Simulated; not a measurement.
Level of theory: DFT PBE, scalar-relativistic, plane waves, PAW. Settings: cutoff 420 eV, Γ-centred meshes spaced at most about 0.3 Å⁻¹, and about 0.25 Å⁻¹ or finer for metals (2π included), Gaussian smearing. No spin polarisation.

All energies are static (0 K, no zero-point motion).

Question: Which of these relaxed structures of Al3N is the lowest in energy?
A.

```
Al N
1.0
     4.79163    0.00000    0.00000
    -2.39581    4.14967    0.00000
     0.00000    0.00000    3.46071
Al N
3 1
Cartesian
  0.0000 0.0000 1.7304
  0.0000 2.7664 0.0000
  2.3958 1.3832 0.0000
  0.0000 0.0000 0.0000
```

B.

```
Al N
1.0
     5.07719    0.00000    0.00000
     0.00000    4.52237    2.57921
     0.00000   -4.52237    2.57921
Al N
6 2
Direct
  0.76616 0.87087 0.99721
  0.76616 0.49721 0.37087
  0.23384 0.37087 0.49721
  0.23384 0.99721 0.87087
  0.29363 0.71289 0.21289
  0.70637 0.21289 0.71289
  0.64702 0.58038 0.08038
  0.35298 0.08038 0.58038
```

C.

```
Al N
1.0
     4.87409    0.00000    0.00000
    -2.43705    4.22109    0.00000
     0.00000    0.00000    5.22791
Al N
6 2
Direct
  0.32628 0.32628 0.25000
  0.00000 0.32628 0.75000
  0.67372 0.00000 0.25000
  0.67372 0.67372 0.75000
  0.00000 0.67372 0.25000
  0.32628 0.00000 0.75000
  0.00000 0.00000 0.00000
  0.00000 0.00000 0.50000
```

Answer: B. The next of these, C, lies 67 meV/atom higher. Forms: B Aem2; C P6_3/mcm; A P6/mmm. Counting Al atoms around N (those within 1.25 times the shortest such distance or 1.15 times the sum of covalent radii): B has N 4; C has N 6; A has N 2. All come from invented guesses. The lowest form computed isn't among them: it has space group P1 (No. 1), 15.0 Å³/atom and lies 46 meV/atom below the best shown.

Cells relaxed within their symmetry can be saddle points. Some structure types and database cells were kept out of the candidates from the start, so a known form may be missing.
